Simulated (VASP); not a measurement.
# InGaAs2 (R3m) in VASP: notebook

One crystal, InGaAs2, is run at these levels: LDA, PBEsol; tasks: band structure.

Everything below comes from runs of VASP 6.6.1. Logs are shortened: lines on timing, memory, paths and dates and some standing lists are left out, and cuts for length are marked.

## Step 1: The structure

It takes space group R3m (No. 160, trigonal). Conventional cell: a = 4.120 Å, b = 4.120 Å, c = 20.175 Å, α = 90.00°, β = 90.00°, γ = 120.00°. Ga (site symmetry 3m) has 4 As at 2.42 to 2.49 Å as nearest neighbours. In (site symmetry 3m) is surrounded by 4 As at 2.57 to 2.60 Å. As (site symmetry 3m) has 1 Ga at 2.42 Å and 3 In at 2.57 Å as nearest neighbours. Around As (site symmetry 3m) lie 3 Ga at 2.49 Å and 1 In at 2.60 Å.

The cell comes from a database or a generator and needn't be the stable form of this composition.

## Step 2: Band structure, LDA

File POSCAR:

```
InGaAs2                                 
1.0
    0.0000000000     -2.9136211998     -2.9136211998
   -2.9136211998      0.0000000000     -2.9136211998
    2.9115644777      2.9115644777     -5.8251856679
  Ga              In              As            
     1     1     2
Direct
     0.6252696006275220    0.6252696006275220    0.1241911981174118
     0.1243250302306872    0.1243250302306872    0.6270249093079640
     0.5051952360318089    0.5051952360318089    0.4844142919048305
     0.9952101331099820    0.9952101331099820    0.0143696006697938
```

File INCAR.step1:

```
SYSTEM = InGaAs2
  ALGO = Normal
  EDIFF = 1E-7
  ENCUT = 300
  GGA = CA
  ISIF = 2
  ISMEAR = 0
  LASPH = .True.
  LCHARG = .True.
  LREAL = .False.
  LWAVE = .False.
  NELM = 80
  PREC = Accurate
  SIGMA = 0.02
```

File KPOINTS.step1:

```
k-points
0
Gamma
  5 5 5
  0 0 0
```

File INCAR.step2:

```
SYSTEM = InGaAs2
  ALGO = Normal
  EDIFF = 1E-7
  ENCUT = 300
  GGA = CA
  ICHARG = 11
  ISIF = 2
  ISMEAR = 0
  LASPH = .True.
  LCHARG = .False.
  LREAL = .False.
  LWAVE = .False.
  NELM = 80
  PREC = Accurate
  SIGMA = 0.05
```

File KPOINTS.step2:

```
path GLB1,BZGX,QFP1Z,LP
10
line-mode
reciprocal
 0.0000000000  0.0000000000  0.0000000000  G
 0.0000000000 -0.5000000000  0.0000000000  L

 0.0000000000 -0.5000000000  0.0000000000  L
 0.3750000001 -0.3125000000  0.1875000000  B1

 0.3125000000 -0.3125000000  0.5000000000  B
 0.0000000000  0.0000000000  0.5000000000  Z

 0.0000000000  0.0000000000  0.5000000000  Z
 0.0000000000  0.0000000000  0.0000000000  G

 0.0000000000  0.0000000000  0.0000000000  G
 0.3437500000 -0.3437500000  0.0000000000  X

 0.3437500000 -0.3125000000  0.3437500000  Q
 0.5000000000  0.0000000000  0.5000000000  F

 0.5000000000  0.0000000000  0.5000000000  F
 0.4687499999  0.0000000000  0.6562500000  P1

 0.4687499999  0.0000000000  0.6562500000  P1
 0.0000000000  0.0000000000  0.5000000000  Z

 0.0000000000 -0.5000000000  0.0000000000  L
 0.0000000000 -0.4687499999  0.3437500000  P
```

Potentials or basis: VASP PAW LDA potentials, release 64 (Ga_d, In_d, As).

Launch:

```sh
> cat potpaw_LDA.64/Ga_d/POTCAR potpaw_LDA.64/In_d/POTCAR potpaw_LDA.64/As/POTCAR > POTCAR
> cp INCAR.step1 INCAR
> cp KPOINTS.step1 KPOINTS
> mpirun -np 1 vasp_std > vasp.out
> cp INCAR.step2 INCAR
> cp KPOINTS.step2 KPOINTS
> mpirun -np 1 vasp_std > vasp.out
```

OUTCAR:

```text
SYSTEM = InGaAs2
   EDIFF = 1E-7
   ENCUT = 300
   GGA = CA
   ICHARG = 11
   ISIF = 2
   ISMEAR = 0
   LASPH = .True.
   LREAL = .False.
   NELM = 80
   PREC = Accurate

 ion  position               nearest neighbor table
   1  0.625  0.625  0.124-   3 2.42   4 2.49   4 2.49   4 2.49
   2  0.124  0.124  0.627-   3 2.57   3 2.57   3 2.57   4 2.60
   3  0.505  0.505  0.484-   1 2.42   2 2.57   2 2.57   2 2.57
   4  0.995  0.995  0.014-   1 2.49   1 2.49   1 2.49   2 2.60

  LATTYP: Found a trigonal (rhomboedric) cell.
 ALAT       =     7.1335267251
 COS(alpha) =     0.8331763605

  Lattice vectors:

 A1 = (   2.9115644777,   5.8251856775,  -2.9115644681)
 A2 = (   5.8251856775,   2.9115644777,  -2.9115644681)
 A3 = (   2.9115644777,   2.9115644777,  -5.8251856679)

Analysis of symmetry for initial positions (statically):
=====================================================================
 Subroutine PRICEL returns:
 Original cell was already a primitive cell.

 Routine SETGRP: Setting up the symmetry group for a
 trigonal (rhombohedral) supercell.

 Subroutine GETGRP returns: Found  6 space group operations
 (whereof  6 operations were pure point group operations)
 out of a pool of 12 trial point group operations.

The static configuration has the point symmetry C_3v.

Analysis of symmetry for dynamics (positions and initial velocities):
=====================================================================
 Subroutine PRICEL returns:
 Original cell was already a primitive cell.

 Routine SETGRP: Setting up the symmetry group for a
 trigonal (rhombohedral) supercell.

 Subroutine GETGRP returns: Found  6 space group operations
 (whereof  6 operations were pure point group operations)
 out of a pool of 12 trial point group operations.

The dynamic configuration has the point symmetry C_3v.

 Subroutine INISYM returns: Found  6 space group operations
 (whereof  6 operations are pure point group operations),
 and found     1 'primitive' translations

----------------------------------------------------------------------------------------

                                     Primitive cell

  volume of cell :      98.8847

  direct lattice vectors                    reciprocal lattice vectors
     0.000000000 -2.913621200 -2.913621200     0.085788729 -0.257426786 -0.085788729
    -2.913621200  0.000000000 -2.913621200    -0.257426786  0.085788729 -0.085788729
     2.911564478  2.911564478 -5.825185668     0.085849329  0.085849329 -0.085849329

  length of vectors
     4.120482616  4.120482616  7.133526721     0.284583840  0.284583840  0.148695400

  position of ions in fractional coordinates (direct lattice)
     0.625269601  0.625269601  0.124191198
     0.124325030  0.124325030  0.627024909
     0.505195236  0.505195236  0.484414292
     0.995210133  0.995210133  0.014369601

  ion indices of the primitive-cell ions
   primitive index   ion index
                 1           1
                 2           2
                 3           3
                 4           4

----------------------------------------------------------------------------------------

 KPOINTS: path GLB1,BZGX,QFP1Z,LP

Interpolating k-points between supplied coordinates.

 Line segments in fractional coordinates (reciprocal lattice):
    0.000000  0.000000  0.000000  ...  0.000000 -0.500000  0.000000
    0.000000 -0.500000  0.000000  ...  0.375000 -0.312500  0.187500
    0.312500 -0.312500  0.500000  ...  0.000000  0.000000  0.500000
    0.000000  0.000000  0.500000  ...  0.000000  0.000000  0.000000
    0.000000  0.000000  0.000000  ...  0.343750 -0.343750  0.000000
    0.343750 -0.312500  0.343750  ...  0.500000  0.000000  0.500000
    0.500000  0.000000  0.500000  ...  0.468750  0.000000  0.656250
    0.468750  0.000000  0.656250  ...  0.000000  0.000000  0.500000
    0.000000 -0.500000  0.000000  ...  0.000000 -0.468750  0.343750

 Generated    10 points on each line segment, for a total of     90 k-points:

 Following reciprocal coordinates:
            Coordinates               Weight
[... 38 lines left out ...]
  energy-cutoff  :      300.00
  volume of cell :       98.88
 maximum number of plane-waves:      1178
 NGX is ok and might be reduce to    24

 number of electron      36.0000007 magnetization

 Free energy of the ion-electron system (eV)
  ---------------------------------------------------
  ext. energy  EPLUGINS =         0.00000000
  ---------------------------------------------------
  free energy    TOTEN  =       -16.54231107 eV

  energy without entropy =      -16.53966554  energy(sigma->0) =      -16.54098830

 E-fermi :   4.3646     XC(G=0):  -9.7117

 val. band max:        4.3549557959   @ k =   0.0000   0.0000   0.0000
 cond. band min:       4.4254439799   @ k =   0.0000   0.0000   0.0556
 fundamental gap:      0.0704881840
 Fermi energy:         4.3645739792

 k-point     1 :       0.0000    0.0000    0.0000
  band No.  band energies     occupation
      1     -10.7827      2.00000
      2     -10.7190      2.00000
      3     -10.7190      2.00000
      4     -10.6623      2.00000
      5     -10.6623      2.00000
      6     -10.1509      2.00000
[... 14 lines left out ...]
     21       7.9343      0.00000
     22       7.9752      0.00000

 k-point     2 :       0.0000   -0.0556    0.0000
  band No.  band energies     occupation
      1     -10.7824      2.00000
      2     -10.7201      2.00000
      3     -10.7183      2.00000
      4     -10.6627      2.00000
      5     -10.6623      2.00000
      6     -10.1514      2.00000
[... 14 lines left out ...]
     21       7.8722      0.00000
     22       8.0591      0.00000

 k-point     3 :       0.0000   -0.1111    0.0000
  band No.  band energies     occupation
      1     -10.7818      2.00000
      2     -10.7233      2.00000
      3     -10.7163      2.00000
      4     -10.6636      2.00000
      5     -10.6621      2.00000
      6     -10.1544      2.00000
[... 14 lines left out ...]
     21       7.7117      0.00000
     22       8.3649      0.00000
[... 476 lines left out ...]
 k-point    23 :       0.2431   -0.2431    0.5000
  band No.  band energies     occupation
      1     -10.7823      2.00000
      2     -10.7475      2.00000
      3     -10.7016      2.00000
      4     -10.6689      2.00000
      5     -10.6612      2.00000
      6     -10.2260      2.00000
[... 14 lines left out ...]
     21       8.1992      0.00000
     22       8.8342      0.00000

 k-point    24 :       0.2083   -0.2083    0.5000
  band No.  band energies     occupation
      1     -10.7821      2.00000
      2     -10.7443      2.00000
      3     -10.7030      2.00000
      4     -10.6689      2.00000
      5     -10.6609      2.00000
      6     -10.2171      2.00000
[... 14 lines left out ...]
     21       7.7742      0.00000
     22       8.4894      0.00000

 [... further k-points ...]

------------------------ aborting loop because EDIFF is reached ----------------------------------------

  FORCE on cell =-STRESS in cart. coord.  units (eV):
  Direction    XX          YY          ZZ          XY          YZ          ZX
  --------------------------------------------------------------------------------------
  -------------------------------------------------------------------------------------
  Total        2.6710373      2.6710373      2.6710373     -1.0553978      1.0553978      1.0553978
  in kB       43.2774108     43.2774108     43.2774108    -17.1000546     17.1000546     17.1000546
  external PRESSURE =      43.2774108 kB  Pullay stress =       0.0000000 kB

 VOLUME and BASIS-vectors are now :
 -----------------------------------------------------------------------------
  energy-cutoff  :      300.00
  volume of cell :       98.88
      direct lattice vectors                 reciprocal lattice vectors
     0.000000000 -2.913621200 -2.913621200     0.085788729 -0.257426786 -0.085788729
    -2.913621200  0.000000000 -2.913621200    -0.257426786  0.085788729 -0.085788729
     2.911564478  2.911564478 -5.825185668     0.085849329  0.085849329 -0.085849329

 POSITION                                       TOTAL-FORCE (eV/Angst)
 -----------------------------------------------------------------------------------
     -1.46021     -1.46021     -4.36703         0.106526      0.106526     -0.106526
      1.46339      1.46339     -4.37701         0.180036      0.180036     -0.180036
     -0.06154     -0.06154     -5.76570        -0.275601     -0.275601      0.275601
     -2.85783     -2.85783     -5.88304        -0.010961     -0.010961      0.010961
 -----------------------------------------------------------------------------------
    total drift:                               -0.033743     -0.033743      0.043311

  FREE ENERGIE OF THE ION-ELECTRON SYSTEM (eV)
  ---------------------------------------------------
  free  energy   TOTEN  =       -16.5423110668 eV

  energy  without entropy=      -16.5396655389  energy(sigma->0) =      -16.54098830
```

It took 24 s on 1 thread of Intel Xeon 6975P-C (Granite Rapids), shared host; peak memory 0.2 GiB.

Results:

| Property | Result |
| --- | --- |
| Band gap along the path | none (metal or under the smearing width) |

Levels at the corners of the path, in eV from the Fermi level:
| point | band 15 | band 16 | band 17 | band 18 | band 19 | band 20 | band 21 | band 22 |
| --- | --- | --- | --- | --- | --- | --- | --- | --- |
| Γ | -1.28 | -0.42 | -0.08 | 0.00 | 0.00 | 0.97 | 3.58 | 3.62 |
| L | -3.23 | -3.12 | -2.29 | -1.75 | 1.62 | 2.47 | 4.22 | 4.42 |
| L | -3.23 | -3.12 | -2.29 | -1.75 | 1.62 | 2.47 | 4.22 | 4.42 |
| B1 | -3.77 | -3.49 | -2.22 | -2.01 | 2.25 | 2.37 | 4.65 | 5.02 |
| B | -3.77 | -3.49 | -2.22 | -2.01 | 2.25 | 2.37 | 4.65 | 5.02 |
| Z | -1.04 | -1.04 | -0.44 | -0.44 | 0.51 | 1.74 | 4.11 | 4.11 |
| Z | -1.04 | -1.04 | -0.44 | -0.44 | 0.51 | 1.74 | 4.11 | 4.11 |
| Γ | -1.28 | -0.42 | -0.08 | 0.00 | 0.00 | 0.97 | 3.58 | 3.59 |
| Γ | -1.28 | -0.42 | -0.08 | 0.00 | 0.00 | 0.97 | 3.58 | 3.59 |
| X | -3.89 | -3.42 | -2.34 | -1.98 | 2.01 | 3.21 | 3.95 | 5.01 |
| Q | -3.89 | -3.42 | -2.34 | -1.98 | 2.01 | 3.21 | 3.95 | 5.01 |
| F | -2.70 | -2.65 | -1.19 | -1.10 | 0.68 | 1.28 | 1.69 | 4.51 |
| F | -2.70 | -2.65 | -1.19 | -1.10 | 0.68 | 1.28 | 1.69 | 4.49 |
| P1 | -2.74 | -2.61 | -1.90 | -1.23 | 1.16 | 1.62 | 2.01 | 4.31 |
| P1 | -2.74 | -2.61 | -1.90 | -1.23 | 1.16 | 1.62 | 2.01 | 4.31 |
| Z | -1.04 | -1.04 | -0.44 | -0.44 | 0.51 | 1.74 | 4.11 | 4.11 |
| L | -3.23 | -3.12 | -2.29 | -1.75 | 1.62 | 2.47 | 4.22 | 4.42 |
| P | -2.74 | -2.61 | -1.90 | -1.23 | 1.16 | 1.62 | 2.01 | 4.31 |

Caveat: the cutoff is under 1.25 times the usual one of these potentials, so pressure, stress and relaxed cells hold a basis-set (Pulay) error; the log is that of the step along the path at fixed density, whose energy, stress, charges and moments have no meaning; spin-orbit coupling is left out, which moves the levels of the heavy elements.

(Continued in part 2 of 2.)
